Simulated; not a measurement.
# Two states of Zn2Fe

```
CELL_PARAMETERS angstrom
1.54368 2.67373 0.00000
-3.08735 5.34745 0.00000
0.00000 -1.78248 5.04211
ATOMIC_POSITIONS crystal
Fe 0.00000 0.00000 0.00000
Fe 0.00000 0.50000 0.00000
Zn 0.25000 0.12500 0.75000
Zn 0.25000 0.62500 0.75000
Zn 0.75000 0.37500 0.25000
Zn 0.75000 0.87500 0.25000
```

Method: LDA, with U_eff = 6.02 eV on Fe d (all-electron-ortho-atomic projectors); PAW, plane waves to 420 eV, 7×7×7 Γ-centred mesh, fermi-dirac occupations (width 0.0593 eV), atoms fixed.

State A: Fe1 up, Fe2 down (collinear spin). State B: Fe1 up, Fe2 up (collinear spin).

Which state is lower, and how do they differ?

State B is lower by 8.6 meV an atom at zero smearing. So small a gap isn't resolved on this mesh where a state is a metal.

```tsv
state	free energy (meV/atom)	largest moment in a small sphere (μB)	net moment (μB/cell)	gap on mesh (eV)	pressure (GPa)	largest force (eV/Å)
A	8.2	2.51	0.00	metal	33.3	5.04
B	0.0	2.49	5.30	metal	32.9	4.96
```

Origin: a known structure type with other elements, at an estimated volume, so it need not be a known compound. Caveats: the k mesh is coarse if the cell is a metal; atoms or cell far from equilibrium.

Of two timed runs behind this (inputs of 6 atoms), the shorter took 3.2 min of wall time and the longer 3.3 min, on one thread (processor not recorded). The program was a development build.
